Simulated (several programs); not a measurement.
## PtSe2 (1T monolayer) from semi-empirical methods to plane-wave DFT

PtSe2 (1T monolayer), relaxed with r2SCAN in the unnamed code, was computed with several methods. In-plane lattice: a = 3.703 Å, b = 3.703 Å, γ = 120.0°; thickness between the outer nuclei 2.64 Å. Pt is surrounded by 6 Se at 2.51 Å; Se is surrounded by 3 Pt at 2.51 Å. Computed, not measured; no magnetism was allowed, and whether the structure is a known phase isn't checked.

```xyz
3
Lattice="3.7028 0.0000 0.0000 -1.8514 3.2067 0.0000 0.0000 0.0000 30.0621" Properties=species:S:1:pos:R:3 pbc="T T F"
Pt    0.0000    0.0000    9.0000
Se    0.0000    2.1378   10.3184
Se    1.8514    1.0689    7.6816
```
Periodic in the plane only; c spans the vacuum.

Gaps and times are for a single point on this cell. Times are rough, from shared hosts (AMD EPYC 7R13 Processor; Arm Neoverse V1; NVIDIA H100 80GB HBM3). Each method has its own mesh and cell size. PM6 (MOPAC), PM7 (MOPAC), GFN1-xTB (tblite), GFN2-xTB (tblite) treat a cluster of cells at its zone centre, which samples few k points: where these miss a band edge, the gap comes out too large for that reason alone. Gaps from k meshes are read at a limited set of points (mesh, symmetry points, PBE's band edges), so each method's own least gap may be somewhat smaller. xTB and the PM methods were fitted mostly to molecules, and can miss a solid's gap by electronvolts. Minimal bases can be far off for gaps. Times of the plane-wave ladder aren't listed, since it ran on unlike processors and cards. GLLB-SC's gap includes the derivative discontinuity. d marks a direct gap, i an indirect one (no mark: not told apart), a dash a value that wasn't computed or didn't pass its checks.

```
                              method              kind  gap (eV)  atoms computed  processor time
                   GFN1-xTB (tblite)     tight binding      1.39         cluster               –
                   GFN2-xTB (tblite)     tight binding      0.92         cluster               –
light PBE (260 eV and a coarse mesh)  light plane-wave    1.36 i               3           4.2 s
                         PM6 (MOPAC)    semi-empirical      4.40         cluster               –
                         PM7 (MOPAC)    semi-empirical      4.13         cluster               –
              PBE/single zeta (GPAW)       small basis    1.48 i               3               –
                                 LDA         semilocal    1.29 i               3               –
                                 PBE         semilocal    1.37 i               3               –
                             LC-ωPBE            hybrid    6.29 i               3               –
                              r2SCAN         semilocal    1.59 i               3               –
                                PBE0            hybrid    2.56 i               3               –
                             r2SCAN0            hybrid    2.69 i               3               –
                           HSE06+SOC            hybrid    1.75 i               3               –
                             PBE+SOC         semilocal    1.19 i               3               –
                      GLLB-SC (GPAW)   model potential      1.91               3               –
                               HSE06            hybrid    1.94 i               3               –
```

Against HSE06 (1.94 eV) and with closed or daggered gaps left aside, the nearest gap at the points sampled is that of GLLB-SC (GPAW) (-0.03 eV) and the farthest that of LC-ωPBE (+4.35 eV). HSE06 is only a yardstick of convenience, and nearness to it can be luck.

Only the rows marked +SOC include spin-orbit coupling.
